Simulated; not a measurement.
## ZrRu from its elements: all-electron against pseudopotential results

```yaml
crystal:
  lattice:
    - [3.27013, 0.00000, 0.00000]
    - [0.00000, 3.27013, 0.00000]
    - [0.00000, 0.00000, 3.27013]
  atoms:
    - { symbol: Zr, position: [0.50000, 0.50000, 0.50000] }
    - { symbol: Ru, position: [0.00000, 0.00000, 0.00000] }
```

The cell comes from a relaxation on PAW files under the same functional, begun from a database entry that needn't be the ground state.

All numbers are PBE results (scalar-relativistic) from the program, with a Γ-centred 13×13×13 k mesh, Fermi–Dirac smearing of 0.05 eV, no spin polarisation. Methods: LAPW: all electrons, basis error target 0.5 meV/atom; PAW: frozen-core files, cutoff 420 eV.

The elements are taken as Ru hcp, Zr hcp, each relaxed on PAW files under the same functional and computed by the same method as the compound; zero-point and thermal terms are left out.

Q: What is the formation energy by LAPW, and how far do the other methods lie from it?

A: -0.653 eV/atom; PAW -0.1 meV/atom. The compound is bound against these elements; other compounds of the system weren't compared.

Q: Give the LAPW value for one formula unit in kJ/mol.

A: -0.653 eV/atom × 2 atoms × 96.485 kJ/(mol·eV) = -126.0 kJ/mol, at zero temperature and without zero-point motion.

Run times: of two timed runs behind this (inputs of 2 atoms), the shorter took 3.3 s of wall time and the longer 50 s, on one thread of Arm Neoverse V1. Launch command: `dft run input.yaml --threads 1 --pin off --max-ram 2048MiB --backend cpu --events-out ev --progress --plain --runs-dir out`. The hosts were shared with other jobs. The program was a development build.
